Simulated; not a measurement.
Computed with DFT PBE, scalar-relativistic, plane waves, PAW. All cells share a 420 eV cutoff and Γ-centred k meshes spaced at most about 0.3 Å⁻¹ (about 0.25 or finer for metals, 2π included). No spin polarisation.

Each guess is relaxed in cell and atoms at zero pressure, on a coarse mesh first where it starts far from rest and then on a converged one. The steps can't lower the symmetry of the start, but it can rise. Energies are static (0 K, no zero-point motion).

Two unrelaxed guesses for Zr2Al3N:

A.

Space group P6/mmm (No. 191). a = 5.566 Å, b = 5.566 Å, c = 3.092 Å, α = 90.00°, β = 90.00°, γ = 120.00°
```
atom  site  symmetry       x       y       z
  Zr    2c      -6m2  0.3333  0.6667  0.0000
  Al    3g       mmm  0.5000  0.0000  0.5000
   N    1a     6/mmm  0.0000  0.0000  0.0000
```

B.

Space group P-4m2 (No. 115). a = 3.470 Å, b = 3.470 Å, c = 8.168 Å, α = 90.00°, β = 90.00°, γ = 90.00°
```
atom  site  symmetry       x       y       z
  Zr    2g      2mm. 0.5000  0.0000  0.1433
  Al    2e      2mm. 0.0000  0.0000  0.2933
  Al    1b      -4m2  0.5000  0.5000  0.0000
   N    1c      -4m2  0.5000  0.5000  0.5000
```

Question: Which guess leads to the lower structure, and by how much?

Answer: B ends lower, by 0.41 eV/atom. A: P6/mmm at 13.8 Å³/atom → P6/mmm at 19.4 Å³/atom; B: P-4m2 at 16.4 Å³/atom → P-4m2 at 17.0 Å³/atom. Counting Al or Zr atoms around N (for each partner element, those within 1.25 times its shortest distance or 1.15 times the sum of covalent radii, where it is the nearest in units of that sum or under 1.3; the shortest distance is added where it is long for a bond), the end of A has N 6 from 3.0 Å and the end of B has N 8 from 2.4 Å. End of A. Conventional cell: a = 5.119 Å, c = 5.129 Å. Zr is surrounded by 3 N at 2.96 Å, 3 Zr at 2.96 Å and 6 Al at 2.96 Å; around Al lie 4 Al at 2.56 Å and 4 Zr at 2.96 Å; N has 6 Zr at 2.96 Å. End of B. Conventional cell: a = 2.817 Å, c = 12.850 Å. Around Zr lie 4 Zr at 2.82 Å and 4 Al at 2.94–2.96 Å; around Al on a site of symmetry 2mm lie 4 N at 2.35 Å, 1 Al at 2.49 Å, 4 Al at 2.82 Å and 2 Zr at 2.94 Å; N has 8 Al at 2.35 Å and 4 N at 2.82 Å; 1 more site not described.

Ends held by symmetry can be saddle points. Neither end is the lowest form computed: that has space group Cmmm (No. 65) and lies 0.43 eV/atom below the better end. Even the lowest of the cells shown lies +0.26 eV/atom against the elements. Some types were kept out of the candidates beforehand, so the set may lack a known form.
